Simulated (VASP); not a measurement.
# TbN (Fm-3m) in VASP: single point with PBE+U

Aim: the single point of TbN with PBE+U.

All numbers are computed with VASP 6.6.1; they aren't measurements. Logs are shortened: lines on timing, memory, paths and dates and some standing lists are left out, and cuts for length are marked.

### 1 The crystal as given

It takes space group Fm-3m (No. 225, cubic). The conventional cell has a = 4.933 Å, b = 4.933 Å, c = 4.933 Å, α = 90.00°, β = 90.00°, γ = 90.00°. Tb (site symmetry m-3m) has 6 N at 2.47 Å as nearest neighbours. N (site symmetry m-3m) is surrounded by 6 Tb at 2.47 Å.

The cell comes from a database or a generator and needn't be the stable form of this composition.

### 2 Single point, PBE+U, collinear spin, twin_end start

INCAR

```
PREC = Accurate
ENCUT = 520
EDIFF = 1E-6
ISMEAR = 0
SIGMA = 0.05
LREAL = False
LASPH = True
NELM = 150
ALGO = Normal
ISIF = 2
LWAVE = False
LCHARG = False
ISPIN = 2
MAGMOM = 6.55 -0.13
LORBIT = 11
LMAXMIX = 6
LDAU = True
LDAUTYPE = 1
LDAUL = 3 -1
LDAUU = 8 0
LDAUJ = 0.7 0
LDAUPRINT = 1
GGA = PE
NBANDS = 23
```

KPOINTS

```
regular mesh
0
Gamma
  7 7 7
```

POSCAR

```
TbN
1.0
    0.0000000000      2.4665025100      2.4665025100
    2.4665025100      0.0000000000      2.4665025100
    2.4665025100      2.4665025100      0.0000000000
Tb N
1 1
Direct
    0.5000000000      0.5000000000      0.5000000000
    0.0000000000      0.0000000000      0.0000000000
```

Potentials or basis: VASP PAW PBE potentials, release 64 (Tb, N).

Command:

```
$ cat potpaw_PBE.64/Tb/POTCAR potpaw_PBE.64/N/POTCAR > POTCAR
$ mpirun -np 1 vasp_std > vasp.out
```

OUTCAR:

```text
PREC = Accurate
   ENCUT = 520
   EDIFF = 1E-6
   ISMEAR = 0
   LREAL = False
   LASPH = True
   NELM = 150
   ISIF = 2
   ISPIN = 2
   LORBIT = 11
   GGA = PE

 ion  position               nearest neighbor table
   1  0.500  0.500  0.500-   2 2.47   2 2.47   2 2.47   2 2.47   2 2.47   2 2.47
   2  0.000  0.000  0.000-   1 2.47   1 2.47   1 2.47   1 2.47   1 2.47   1 2.47

  LATTYP: Found a face centered cubic cell.
 ALAT       =     4.9330050200

  Lattice vectors:

 A1 = (   0.0000000000,   2.4665025100,   2.4665025100)
 A2 = (   2.4665025100,   0.0000000000,   2.4665025100)
 A3 = (   2.4665025100,   2.4665025100,   0.0000000000)

Analysis of symmetry for initial positions (statically):
=====================================================================
 Subroutine PRICEL returns:
 Original cell was already a primitive cell.

 Routine SETGRP: Setting up the symmetry group for a
 face centered cubic supercell.

 Subroutine GETGRP returns: Found 48 space group operations
 (whereof 48 operations were pure point group operations)
 out of a pool of 48 trial point group operations.

The static configuration has the point symmetry O_h .

Analysis of symmetry for dynamics (positions and initial velocities):
=====================================================================
 Subroutine PRICEL returns:
 Original cell was already a primitive cell.

 Routine SETGRP: Setting up the symmetry group for a
 face centered cubic supercell.

 Subroutine GETGRP returns: Found 48 space group operations
 (whereof 48 operations were pure point group operations)
 out of a pool of 48 trial point group operations.

The dynamic configuration has the point symmetry O_h .

Analysis of structural, dynamic, and magnetic symmetry:
=====================================================================
 Subroutine PRICEL returns:
 Original cell was already a primitive cell.

 Routine SETGRP: Setting up the symmetry group for a
 face centered cubic supercell.

 Subroutine GETGRP returns: Found 48 space group operations
 (whereof 48 operations were pure point group operations)
 out of a pool of 48 trial point group operations.

The overall configuration has the point symmetry O_h .

 Subroutine INISYM returns: Found 48 space group operations
 (whereof 48 operations are pure point group operations),
 and found     1 'primitive' translations

----------------------------------------------------------------------------------------

                                     Primitive cell

  volume of cell :      30.0106

  direct lattice vectors                    reciprocal lattice vectors
     0.000000000  2.466502510  2.466502510    -0.202716193  0.202716193  0.202716193
     2.466502510  0.000000000  2.466502510     0.202716193 -0.202716193  0.202716193
     2.466502510  2.466502510  0.000000000     0.202716193  0.202716193 -0.202716193

  length of vectors
     3.488161301  3.488161301  3.488161301     0.351114747  0.351114747  0.351114747

  position of ions in fractional coordinates (direct lattice)
     0.500000000  0.500000000  0.500000000
     0.000000000  0.000000000  0.000000000

  ion indices of the primitive-cell ions
   primitive index   ion index
                 1           1
                 2           2

----------------------------------------------------------------------------------------

 KPOINTS: regular mesh

Automatic generation of k-mesh.
 Grid dimensions read from file:
 generate k-points for:    7    7    7

 Generating k-lattice:

  Cartesian coordinates                     Fractional coordinates (reciprocal lattice)
    -0.028959456  0.028959456  0.028959456     0.142857143  0.000000000  0.000000000
     0.028959456 -0.028959456  0.028959456     0.000000000  0.142857143  0.000000000
     0.028959456  0.028959456 -0.028959456     0.000000000  0.000000000  0.142857143

  Length of vectors
     0.050159250  0.050159250  0.050159250

[... 63 lines left out ...]
   ISMEAR =     0;   SIGMA  =   0.05  broadening in eV -4-tet -1-fermi 0-gaus
   EFERMI_NEDOS =   21; number of points for ismear=-14 and -15
   IALGO  =     38    algorithm
   IMIX   =      4    mixing-type and parameters
     AMIX     =   0.40;   BMIX     =  1.00
     AMIX_MAG =   1.60;   BMIX_MAG =  1.00
  volume/ion in A,a.u.               =      15.01       101.26
  Fermi-wavevector in a.u.,A,eV,Ry     =   1.519569  2.871569 31.417065  2.309089
  Thomas-Fermi vector in A             =   2.628537
   LORBIT       =     11    0 simple, 1 ext, 2 COOP (PROOUT), +10 PAW based schemes
 LDA+U is selected, type is set to LDAUTYPE =  1
   angular momentum for each species LDAUL =     3   -1
   U (eV)           for each species LDAUU =   8.0  0.0
   J (eV)           for each species LDAUJ =   0.7  0.0
   GGA     = PE    functional components
   LHFCALC =     F    Hartree Fock is set to
   AEXX    =    0.0000 exact exchange contribution
   IVDW    =     0    specifies the selected vdW correction
   LEPSILON=     F    determine dielectric tensor
   LRPA    =     F    only Hartree local field effects (RPA)
 spin polarized calculation
 Gauss-broadening in eV      SIGMA  =   0.05
  energy-cutoff  :      520.00
  volume of cell :       30.01
 maximum number of plane-waves:       869
 NGX is ok and might be reduce to    28
   NGX = 13   NGY = 13   NGZ = 13

atom =   1  type =  1  l = 3

 onsite density matrix

spin component  1

  0.9964 -0.0000  0.0016 -0.0000  0.0000 -0.0000 -0.0000
 -0.0000  0.9932 -0.0000  0.0000  0.0000 -0.0000 -0.0000
  0.0016 -0.0000  0.9956  0.0000  0.0000 -0.0000 -0.0000
 -0.0000  0.0000  0.0000  0.9977  0.0000  0.0000  0.0000
  0.0000  0.0000  0.0000  0.0000  0.9956  0.0000 -0.0016
 -0.0000 -0.0000 -0.0000  0.0000  0.0000  0.9944 -0.0000
 -0.0000 -0.0000 -0.0000  0.0000 -0.0016 -0.0000  0.9964

spin component  2

  0.1043  0.0000 -0.1163 -0.0000 -0.0000  0.0000 -0.0000
  0.0000  0.0016  0.0000 -0.0000 -0.0000 -0.0000  0.0000
 -0.1163  0.0000  0.1643  0.0000  0.0000  0.0000  0.0000
 -0.0000 -0.0000  0.0000  0.0142  0.0000 -0.0000 -0.0000
 -0.0000 -0.0000  0.0000  0.0000  0.1643  0.0000  0.1163
  0.0000 -0.0000  0.0000 -0.0000  0.0000  0.2544  0.0000
 -0.0000  0.0000  0.0000 -0.0000  0.1163  0.0000  0.1043

 occupancies and eigenvectors

  o =  0.0016  v =  0.0000  0.0000  0.0000  0.0000  0.0000  0.0000  0.0000  0.0000 -1.0000  0.0000  0.0000 -0.0000  0.0000  0.0000      0.0000  0.0000  0.0000  0.0000  0.0000  0.0000  0.0000  0.0000  0.0000  0.0000  0.0000  0.0000  0.0000  0.0000
  o =  0.0142  v =  0.0000  0.0000  0.0000  0.0000  0.0000  0.0000  0.0000 -0.0000  0.0000 -0.0000  1.0000  0.0000  0.0000 -0.0000      0.0000  0.0000  0.0000  0.0000  0.0000  0.0000  0.0000  0.0000  0.0000  0.0000  0.0000  0.0000  0.0000  0.0000
  o =  0.0142  v =  0.0000  0.0000  0.0000  0.0000  0.0000  0.0000  0.0000  0.7906  0.0000  0.6124  0.0000  0.0001 -0.0000 -0.0001      0.0000  0.0000  0.0000  0.0000  0.0000  0.0000  0.0000  0.0000  0.0000  0.0000  0.0000  0.0000  0.0000  0.0000
  o =  0.0142  v =  0.0000  0.0000  0.0000  0.0000  0.0000  0.0000  0.0000  0.0001  0.0000  0.0001  0.0000 -0.6124  0.0000  0.7906      0.0000  0.0000  0.0000  0.0000  0.0000  0.0000  0.0000  0.0000  0.0000  0.0000  0.0000  0.0000  0.0000  0.0000
  o =  0.2544  v =  0.0000  0.0000  0.0000  0.0000  0.0000  0.0000  0.0000  0.6124 -0.0000 -0.7906 -0.0000 -0.0000 -0.0000 -0.0000      0.0000  0.0000  0.0000  0.0000  0.0000  0.0000  0.0000  0.0000  0.0000  0.0000  0.0000  0.0000  0.0000  0.0000
  o =  0.2544  v =  0.0000  0.0000  0.0000  0.0000  0.0000  0.0000  0.0000  0.0000 -0.0000 -0.0000 -0.0000  0.7906 -0.0000  0.6124      0.0000  0.0000  0.0000  0.0000  0.0000  0.0000  0.0000  0.0000  0.0000  0.0000  0.0000  0.0000  0.0000  0.0000
  o =  0.2544  v =  0.0000  0.0000  0.0000  0.0000  0.0000  0.0000  0.0000  0.0000 -0.0000  0.0000 -0.0000  0.0000  1.0000  0.0000      0.0000  0.0000  0.0000  0.0000  0.0000  0.0000  0.0000  0.0000  0.0000  0.0000  0.0000  0.0000  0.0000  0.0000
  o =  0.9932  v =  0.0000  1.0000 -0.0000 -0.0000  0.0000  0.0000 -0.0000  0.0000  0.0000  0.0000  0.0000  0.0000  0.0000  0.0000      0.0000  0.0000  0.0000  0.0000  0.0000  0.0000  0.0000  0.0000  0.0000  0.0000  0.0000  0.0000  0.0000  0.0000
  o =  0.9944  v = -0.0000  0.0000  0.0000  0.0000  0.7906  0.0002  0.6124  0.0000  0.0000  0.0000  0.0000  0.0000  0.0000  0.0000      0.0000  0.0000  0.0000  0.0000  0.0000  0.0000  0.0000  0.0000  0.0000  0.0000  0.0000  0.0000  0.0000  0.0000
  o =  0.9944  v = -0.6124  0.0000  0.7906 -0.0000 -0.0000  0.0000 -0.0000  0.0000  0.0000  0.0000  0.0000  0.0000  0.0000  0.0000      0.0000  0.0000  0.0000  0.0000  0.0000  0.0000  0.0000  0.0000  0.0000  0.0000  0.0000  0.0000  0.0000  0.0000
  o =  0.9944  v =  0.0000 -0.0000 -0.0000 -0.0000 -0.0001  1.0000 -0.0001  0.0000  0.0000  0.0000  0.0000  0.0000  0.0000  0.0000      0.0000  0.0000  0.0000  0.0000  0.0000  0.0000  0.0000  0.0000  0.0000  0.0000  0.0000  0.0000  0.0000  0.0000
  o =  0.9977  v = -0.0000 -0.0000 -0.0000 -1.0000 -0.0010 -0.0000  0.0012  0.0000  0.0000  0.0000  0.0000  0.0000  0.0000  0.0000      0.0000  0.0000  0.0000  0.0000  0.0000  0.0000  0.0000  0.0000  0.0000  0.0000  0.0000  0.0000  0.0000  0.0000
  o =  0.9977  v = -0.0000 -0.0000 -0.0000 -0.0016  0.6124 -0.0000 -0.7906  0.0000  0.0000  0.0000  0.0000  0.0000  0.0000  0.0000      0.0000  0.0000  0.0000  0.0000  0.0000  0.0000  0.0000  0.0000  0.0000  0.0000  0.0000  0.0000  0.0000  0.0000
  o =  0.9977  v =  0.7906  0.0000  0.6124 -0.0000  0.0000 -0.0000 -0.0000  0.0000  0.0000  0.0000  0.0000  0.0000  0.0000  0.0000      0.0000  0.0000  0.0000  0.0000  0.0000  0.0000  0.0000  0.0000  0.0000  0.0000  0.0000  0.0000  0.0000  0.0000

 number of electron      24.0000001 magnetization       6.2527199

 Free energy of the ion-electron system (eV)
  ---------------------------------------------------
  ext. energy  EPLUGINS =         0.00000000
  ---------------------------------------------------
  free energy    TOTEN  =       -18.41950473 eV

  energy without entropy =      -18.40083468  energy(sigma->0) =      -18.41016971

 E-fermi :   4.9230     XC(G=0): -11.8352

 val. band max:        4.9221594966   @ k =   0.4286   0.0000   0.0000
 cond. band min:       4.9230149355   @ k =  -0.4286   0.1429   0.0000
 fundamental gap:      0.0008554389
 Fermi energy:         4.9229830222

 spin component 1

 k-point     1 :       0.0000    0.0000    0.0000
  band No.  band energies     occupation
      1     -42.1481      1.00000
      2     -18.0821      1.00000
      3     -18.0821      1.00000
      4     -18.0821      1.00000
      5      -9.2673      1.00000
      6      -5.1490      1.00000
[... 509 lines left out ...]
     22      16.7425      0.00000
     23      17.4708      0.00000
 Fermi energy:         4.9229830222

 spin component 2

 k-point     1 :       0.0000    0.0000    0.0000
  band No.  band energies     occupation
      1     -39.4143      1.00000
      2     -16.0970      1.00000
      3     -16.0970      1.00000
      4     -16.0970      1.00000
      5      -9.2076      1.00000
      6       3.4045      1.00000
[... 509 lines left out ...]
     22      17.7070      0.00000
     23      18.3685      0.00000

------------------------ aborting loop because EDIFF is reached ----------------------------------------

  FORCE on cell =-STRESS in cart. coord.  units (eV):
  Direction    XX          YY          ZZ          XY          YZ          ZX
  --------------------------------------------------------------------------------------
  -------------------------------------------------------------------------------------
  Total       -1.0566512     -1.0566512     -1.0566512      0.0000000      0.0000000      0.0000000
  in kB      -56.4114876    -56.4114876    -56.4114876      0.0000000      0.0000000      0.0000000
  external PRESSURE =     -56.4114876 kB  Pullay stress =       0.0000000 kB

 VOLUME and BASIS-vectors are now :
 -----------------------------------------------------------------------------
  energy-cutoff  :      520.00
  volume of cell :       30.01
      direct lattice vectors                 reciprocal lattice vectors
     0.000000000  2.466502510  2.466502510    -0.202716193  0.202716193  0.202716193
     2.466502510  0.000000000  2.466502510     0.202716193 -0.202716193  0.202716193
     2.466502510  2.466502510  0.000000000     0.202716193  0.202716193 -0.202716193

 POSITION                                       TOTAL-FORCE (eV/Angst)
 -----------------------------------------------------------------------------------
      2.46650      2.46650      2.46650         0.000000     -0.000000     -0.000000
      0.00000      0.00000      0.00000        -0.000000      0.000000      0.000000
 -----------------------------------------------------------------------------------
    total drift:                                0.000000      0.000000      0.000000

  FREE ENERGIE OF THE ION-ELECTRON SYSTEM (eV)
  ---------------------------------------------------
  free  energy   TOTEN  =       -18.4195047338 eV

  energy  without entropy=      -18.4008346820  energy(sigma->0) =      -18.41016971

 total charge

# of ion       s       p       d       f       tot
--------------------------------------------------
    1        2.043   5.685   0.661   7.769  16.157
    2        1.247   2.389   0.000   0.000   3.635
--------------------------------------------------
tot          3.290   8.074   0.661   7.769  19.793

 magnetization (x)

# of ion       s       p       d       f       tot
--------------------------------------------------
    1       -0.004  -0.060   0.047   6.159   6.142
    2       -0.005  -0.025   0.000   0.000  -0.030
--------------------------------------------------
tot         -0.009  -0.085   0.047   6.159   6.112
```

Run time: 1.8 min. Hardware: 1 thread of Intel Xeon Platinum 8488C (Sapphire Rapids), shared host; peak memory 0.2 GiB.

Results:

* Free energy: -18.4195 eV
* Pressure: -5.6 GPa
* Band gap on the k mesh: none (metal or under the smearing width)
* Net moment: 6.25 μB per cell
* Site moments: Tb +6.14; N -0.03 μB
* Valence electrons inside the program's atomic spheres: Tb 16.16; N 3.63

Levels at points of the mesh, in eV from the Fermi level:
Spin up:
```
           k point  band 11  band 12  band 13  band 14  band 15  band 16  band 17  band 18  band 19  band 20
(0.00, 0.00, 0.00)    -9.54    -9.54    -1.12    -1.12    -1.12     1.50     1.50     1.50     2.38     3.54
```
Spin down:
```tsv
k point	band 5	band 6	band 7	band 8	band 9	band 10	band 11	band 12
(0.00, 0.00, 0.00)	-14.13	-1.52	-1.52	-1.52	0.21	0.21	0.21	2.09
```

Eigenvalues of the final occupation matrices:
| site | spin | trace | eigenvalues |
| --- | --- | --- | --- |
| site 1 f | 1 | 6.97 | 0.99 0.99 0.99 0.99 1.00 1.00 1.00 |
| site 1 f | 2 | 0.81 | 0.00 0.01 0.01 0.01 0.25 0.25 0.25 |

Caveat: the magnetic or orbital state may not be the lowest; spin-orbit coupling is left out, which moves the levels of the heavy elements. The state reached can hang on the start; a lower one may exist.
